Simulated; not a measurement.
Trial structure of Ti3B2N, not yet relaxed:

```cif
data_structure
_symmetry_space_group_name_H-M 'P-3m1'
_symmetry_Int_Tables_number 164
_cell_length_a 3.1461
_cell_length_b 3.1461
_cell_length_c 7.7513
_cell_angle_alpha 90.000
_cell_angle_beta 90.000
_cell_angle_gamma 120.000
_cell_volume 66.44
loop_
_atom_site_label
_atom_site_type_symbol
_atom_site_symmetry_multiplicity
_atom_site_Wyckoff_symbol
_atom_site_fract_x
_atom_site_fract_y
_atom_site_fract_z
_atom_site_occupancy
Ti1 Ti 2 d 0.33333 0.66667 0.86404 1
Ti2 Ti 1 b 0.00000 0.00000 0.50000 1
B1 B 2 d 0.33333 0.66667 0.31798 1
N1 N 1 a 0.00000 0.00000 0.00000 1
```

These are results of DFT PBE, scalar-relativistic, plane waves, PAW, not measurements. Plane waves to 420 eV, a k mesh through Γ of 6×6×2 on the computed 6-atom cell and Gaussian smearing (0.10 eV); collinear spin from starting moments 1.0 1.0 1.0 0.0 0.0 0.0 μB.

The zero of energy is the elements' standard structures at the same level (N₂ as a molecule); no fitted shifts are applied.

Task: Estimate its pressure, forces and energy as it stands.

Result: The pressure is -2.5 GPa (the mean over three directions, positive in compression), the largest force is 2.72 eV/Å, and the energy is −0.78 eV/atom against the elements. The shortest distance is 2.10 Å.

Task: Is it a good guess?

Result: A good one: relaxing gains under 0.1 eV/atom (the start's value is from the coarse mesh, so the gain is rough) in 10 ionic steps and ends at −0.86 eV/atom on the finer mesh. The symmetry stays P-3m1 (No. 164). The volume per atom shrinks by 2.6 %, from 11.1 to 10.8 Å³. The shortest distance goes from 2.10 Å (Ti–N) to 2.16 Å (Ti–N). Conventional cell: a = 3.093 Å, c = 7.814 Å. Around Ti on a site of symmetry 3m lie 3 N at 2.16 Å and 3 B at 2.26 Å; around B lie 6 Ti at 2.22–2.26 Å; around N lie 6 Ti at 2.16 Å; 1 more site not described.

The last run used a 12×12×6 mesh (in the run's order of axes) for its 6-atom cell and Gaussian smearing of 0.10 eV. The relaxation can't lower the symmetry of the start, and the grade says only how near the guess is to its own end. A later test with randomly moved atoms came back to the same energy, though modes that don't fit the test's cell weren't probed.

Wall time of the runs with 6 atoms in the input, where recorded: PBE single point, 16 s; PBE cell relaxation (2 runs), 55 s to 2.2 min each. They ran on one thread of Intel Xeon at 2.5 GHz (Skylake/Cascade Lake). Launch command: `dft run input.yaml --threads 1 --pin off --max-ram 2560MiB --backend cpu --events-out ev --progress --plain --runs-dir out`. This isn't a like-for-like benchmark. The hosts were shared, so the times are rough. The program was a development build.
